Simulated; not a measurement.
All numbers below come from an electronic-structure code, DFT PBE, scalar-relativistic, plane waves, PAW. Settings: cutoff 420 eV, Γ-centred meshes spaced at most about 0.3 Å⁻¹, and about 0.25 Å⁻¹ or finer for metals (2π included), Gaussian smearing. No spin polarisation.

All energies are static (0 K, no zero-point motion).

Question: Which of these relaxed structures of Ge3Pt is the lowest in energy?
A.

```cif
data_structure
_symmetry_space_group_name_H-M 'Fm-3m'
_symmetry_Int_Tables_number 225
_cell_length_a 6.5673
_cell_length_b 6.5673
_cell_length_c 6.5673
_cell_angle_alpha 90.000
_cell_angle_beta 90.000
_cell_angle_gamma 90.000
_cell_volume 283.24
loop_
_atom_site_label
_atom_site_type_symbol
_atom_site_symmetry_multiplicity
_atom_site_Wyckoff_symbol
_atom_site_fract_x
_atom_site_fract_y
_atom_site_fract_z
_atom_site_occupancy
Ge1 Ge 8 c 0.25000 0.75000 0.75000 1
Ge2 Ge 4 b 0.50000 0.00000 0.00000 1
Pt1 Pt 4 a 0.00000 0.00000 0.00000 1
```

B.

```cif
data_structure
_symmetry_space_group_name_H-M 'Pm-3n'
_symmetry_Int_Tables_number 223
_cell_length_a 5.2451
_cell_length_b 5.2451
_cell_length_c 5.2451
_cell_angle_alpha 90.000
_cell_angle_beta 90.000
_cell_angle_gamma 90.000
_cell_volume 144.30
loop_
_atom_site_label
_atom_site_type_symbol
_atom_site_symmetry_multiplicity
_atom_site_Wyckoff_symbol
_atom_site_fract_x
_atom_site_fract_y
_atom_site_fract_z
_atom_site_occupancy
Ge1 Ge 6 c 0.00000 0.50000 0.25000 1
Pt1 Pt 2 a 0.00000 0.00000 0.00000 1
```

Answer: A. The other, B, lies 11 meV/atom higher. Forms: A BiF3 (D0_3) type, Fm-3m; B A15 type, Pm-3n. Counting Ge atoms around Pt (those within 1.25 times the shortest such distance or 1.15 times the sum of covalent radii, 1.27 where that leaves under three; a plus sign parts nearer from farther groups): A has Pt 8+6; B has Pt 12. B holds Ge–Ge chains (shortest 2.62 Å); in A the shortest Ge–Ge distance is 2.84 Å, near bonding range too. Both come from invented guesses. The lowest form computed isn't among them: it has space group R-3m (No. 166), 18.1 Å³/atom and lies 143 meV/atom below the best shown. Even the lowest of the cells shown lies +0.11 eV/atom against the elements.

For metals, differences of a few meV/atom aren't resolved. Spin–orbit coupling, which can matter for Pt, is left out. Cells relaxed within their symmetry can be saddle points. Some types were kept out of the candidates beforehand, so the set may lack a known form.
